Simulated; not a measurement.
input.yaml

```yaml
crystal:
  lattice:
    - [2.6410353091, 0.0, 0.0]
    - [0.0, 2.6410353091, 0.0]
    - [0.0, 0.0, 2.6410353091]
  atoms:
    - { symbol: Ag, position: [0.0, 0.0, 0.0] }
hamiltonian:
  xc: pbesol
  pseudopotentials:
    kind: paw
    paw:
      Ag: "pseudopotentials/Ag.paw"
basis:
  ecutwfc: 420
  fft_grid_basis: typed
kpoints:
  mp_grid: { grid: [12, 12, 12], shift: [0, 0, 0] }
magnetization:
  spin_polarized: false
scf:
  occupations: { method: fermi_dirac, width: 0.1 }
relax:
  max_steps: 60
  f_tol: 0.01
  cell: {}
```

and its output:

```
Warning: the record states the generating functional pbe (its physics header spells it `PBE`), which answers neither for hamiltonian.xc's functional nor for the pbesol family's — results may be inconsistent (PPs are generated against a specific XC)
Engine: dft, aarch64-unknown-linux-gnu
Pseudopotentials: kind: paw
Pseudopotential: Ag, paw, valence charge 19, recommended cutoff 420 eV (normal) 
Functional definition: PBEsol
  exchange = pbesol_x
  correlation = pbesol_c
Crystal: 1 atoms, lattice volume = 18.421 Å³
Basis set: ecut = 420 eV, 365 PW (Γ), exchange–correlation on 36×36×36 points (8 copies of the dense FFT grid, shifted against one another)
Bands: 14, of which v1, the nominal top of the filled ones, is band 10 counted from 1 (9 counted from 0)
Symmetry: 48 space group operations
Space group: Pm-3m (ITA 221), of the structure as read, at distance tolerance 2.6e-5 Å
k-points: 84 of 1728
Non-local potential: Ag, projectors of the file, l = 0: 3, l = 1: 2, l = 2: 2, l = 3: 1
PAW form: soft (Blöchl's): semilocal exchange-correlation on the pseudo side does not see the compensation charge
PAW frozen core: Ag, regenerated for the run's functional, and the local potential with it (the file was generated under x = pbe(κ = 0.804, μ = 0.2195149727645171), c = pbe(β = 0.06672455060314922))
PAW one-centre angular grid: Ag, 590 points (default); XC on 64 Gauss nodes
Initial density: superposition of atomic densities (neutral atoms: chi_scale 0, normalization atom), corrected by the library's trained network
Initial wavefunctions: pseudopotential atomic-orbital guess
Functional: x = pbesol(κ = 0.804, μ = 0.12345679012345678), c = pbesol(β = 0.046)
SCF iter   1: F=—  HF=-7521.841818 eV  |F-HF|=—  |Δ(HF+E_count)|=         —  Δρ=1.01e-2  dr2=1.84e-2  ethr=1.77e-3  ⟨swp⟩=4.8  Hψ=5883  notcnv=0
SCF iter   2: F=—  HF=-7521.836967 eV  |F-HF|=—  |Δ(HF+E_count)|=   4.85e-3  Δρ=2.74e-3  dr2=1.65e-3  ethr=9.70e-5  ⟨swp⟩=1.9  Hψ=2131  notcnv=0
SCF iter   3: F=—  HF=-7521.836464 eV  |F-HF|=—  |Δ(HF+E_count)|=   5.02e-4  Δρ=8.98e-4  dr2=6.25e-5  ethr=8.68e-6  ⟨swp⟩=2.2  Hψ=1510  notcnv=0
SCF iter   4: F=—  HF=-7521.836439 eV  |F-HF|=—  |Δ(HF+E_count)|=   2.51e-5  Δρ=1.43e-4  dr2=1.90e-6  ethr=3.29e-7  ⟨swp⟩=2.8  Hψ=2169  notcnv=0
iter 5 did not close the SCF: its close was put off for the readings that it lacked (scf_convergence_deferred on its scf_iter line)
SCF iter   5: F=-7521.836439 eV  HF=-7521.836439 eV  |F-HF|=9.60e-10  |Δ(HF+E_count)|=   1.90e-7  Δρ=5.63e-6  dr2=2.01e-9  ethr=9.98e-9  ⟨swp⟩=2.0  Hψ=1862  notcnv=0
SCF iter   6: F=-7521.836439 eV  HF=-7521.836439 eV  |F-HF|=9.46e-11  |Δ(HF+E_count)|=   2.03e-9  Δρ=1.04e-6  dr2=1.30e-10  ethr=1.06e-11  ⟨swp⟩=1.2  Hψ=3433  notcnv=0
SCF 1 converged in 6 iterations: F = -7521.836439 eV  dr2 = 1.30e-10
relax step   1: F+E_penalty+E_count = -7521.83643944 eV  Δ(F+E_penalty+E_count) = +0.000e0 eV  max|allowed force component| = 0.000e0 eV/Å  Δτ_max = 0.0000 Å  P = +5.059 GPa  Ω = 18.421 Å³  (6 SCF iters, dr2 threshold 1.00e-7 eV, accepted)
...
SCF iter   4: F=-7521.850327 eV  HF=-7521.850327 eV  |F-HF|=1.84e-10  |Δ(HF+E_count)|=   6.89e-9  Δρ=2.31e-6  dr2=2.91e-10  ethr=1.86e-10  ⟨swp⟩=3.3  Hψ=3146  notcnv=0
SCF 4 converged in 4 iterations: F = -7521.850327 eV  dr2 = 2.91e-10
relax step   4: F+E_penalty+E_count = -7521.85032677 eV  Δ(F+E_penalty+E_count) = -1.724e-5 eV  max|allowed force component| = 0.000e0 eV/Å  Δτ_max = 0.0000 Å  P = +0.003 GPa  Ω = 19.369 Å³  energy of the carried Pulay correction = -2.645e-4 eV  (4 SCF iters, dr2 threshold 3.53e-8 eV, accepted)
Initial wavefunctions: pseudopotential atomic-orbital guess (no wavefunctions were taken with the density)
iter 1 solved again at ethr=2.31e-9 eV; its pass at ethr=3.10e-3 eV (dr2=4.39e-7 eV) is discarded
SCF iter   1: F=—  HF=-7521.850568 eV  |F-HF|=—  |Δ(HF+E_count)|=         —  Δρ=1.31e-4  dr2=4.32e-7  ethr=2.31e-9  ⟨swp⟩=3.4  Hψ=9267  notcnv=0
SCF iter   2: F=—  HF=-7521.850537 eV  |F-HF|=—  |Δ(HF+E_count)|=   3.08e-5  Δρ=6.06e-5  dr2=1.20e-7  ethr=2.28e-9  ⟨swp⟩=2.0  Hψ=1951  notcnv=0
SCF iter   3: F=—  HF=-7521.850538 eV  |F-HF|=—  |Δ(HF+E_count)|=   3.61e-7  Δρ=2.65e-5  dr2=2.23e-8  ethr=6.31e-10  ⟨swp⟩=2.3  Hψ=1540  notcnv=0
SCF iter   4: F=—  HF=-7521.850538 eV  |F-HF|=—  |Δ(HF+E_count)|=   7.73e-8  Δρ=3.03e-6  dr2=2.57e-10  ethr=1.17e-10  ⟨swp⟩=2.2  Hψ=1945  notcnv=0
SCF iter   5: F=-7521.850538 eV  HF=-7521.850538 eV  |F-HF|=4.55e-12  |Δ(HF+E_count)|=   1.46e-9  Δρ=1.05e-7  dr2=1.19e-12  ethr=1.00e-12  ⟨swp⟩=3.4  Hψ=4816  notcnv=0
SCF 5 converged in 5 iterations: F = -7521.850538 eV  dr2 = 1.19e-12
relax step   5: F+E_penalty+E_count = -7521.85053771 eV  Δ(F+E_penalty+E_count) = -2.109e-4 eV  max|allowed force component| = 0.000e0 eV/Å  Δτ_max = 0.0000 Å  P = -0.017 GPa  Ω = 19.369 Å³  stress off target by 1.65e-2 GPa  SCF on the basis re-selected at this cell (its energy is not comparable with the rows above)  (5 SCF iters)
basis re-selected at this cell: Δ(F+E_penalty+E_count) = -2.109e-4 eV, ΔP = -0.020 GPa vs the last step (what re-selecting the basis moved, of the pressure what is left beyond the Pulay correction that the steps carried, after the strain that the cell walked since its last selection, with what the two solves' SCF thresholds leave and, on support functions, any second-order correction that the steps lacked; it is no measure of the basis error at this ecutwfc). This SCF's stress stands 1.65e-2 GPa from its target on what of the cell is left free (relax.cell.stress_tol is 5.00e-2 GPa) and its largest allowed force component is 0.00e0 eV/Å (relax.f_tol is 1.00e-2 eV/Å): within both
SCF converged after 5 iterations
Free energy (F): -7521.850538 eV
Harris-Foulkes:  -7521.850538 eV  (|F-HF|=4.55e-12)
Internal energy: -7521.839864 eV  (E = F + TS)
E sigma→0 (E₀):  -7521.845201 eV
Entropy (-TS):   -0.010673 eV (-10.673 meV/atom)
Fermi energy:    14.340078 eV
--- Per-component energies (eV) ---
  E_band       = -285.200453
  E_kinetic    = 527.634736
  E_local      = -2486.871391  (includes V_loc(G=0)·N_el)
  E_nonlocal   = 82.765415
  E_hartree    = 1118.558935
  E_xc         = -183.273613
  E_vxc        = -233.818606  (∫ρ·V_xc dr)
  E_paw        = -3834.987762  (= ΣΔE_a)
  E_vpaw       = -412.028839  (= ΣTr[D̂ρ^β])
  E_aug_tail   = 0.000300  (compensation charges beyond the density's cutoff)
  E_ewald      = -2745.989223
  E_core_change = 0.322739  (= ΣΔE_core)
  E_smearing   = -0.010673  (= −TS)
  E_closure    = -0.000000  (closes the sum)
  Σ components = -7521.850538   (vs F -7521.850538, Δ=0.00e0)
--- Forces (eV/Å), atoms counted from 1 ---
  atom   1  Ag    -0.00000000     0.00000000     0.00000000
  max |Σ_I F_I| component: 8.22e-33 eV/Å
--- Stress (GPa, compression-positive) ---
       -0.016547      -0.000000       0.000000
       -0.000000      -0.016547       0.000000
        0.000000       0.000000      -0.016547
  P = ⅓ Tr σ = -0.0165 GPa (-0.165 kbar)
--- Relaxed structure (4 steps of the walk, 4 accepted, 1 SCFs on fresh bases) ---
  F+E_penalty+E_count = -7521.85053771 eV   max|allowed force component| = 0.000e0 eV/Å   (the final SCF, on the basis selected at the relaxed cell)
  cell:  # Å, volume = 19.3689 Å³
    - [2.6855611755543025, 2.527783052008247e-34, 2.6080301330243816e-34]
    - [2.527783052008247e-34, 2.6855611755543016, 0.0]
    - [2.6080301330243816e-34, 0.0, 2.6855611755543016]
  atoms:
    - { symbol: Ag, position: [0.0, 0.0, 0.0] }
```

Run time: the PBEsol relaxation behind this took 3.5 s (wall time) on 2 threads of Arm Neoverse V1. The host was shared, and the program was a development build.
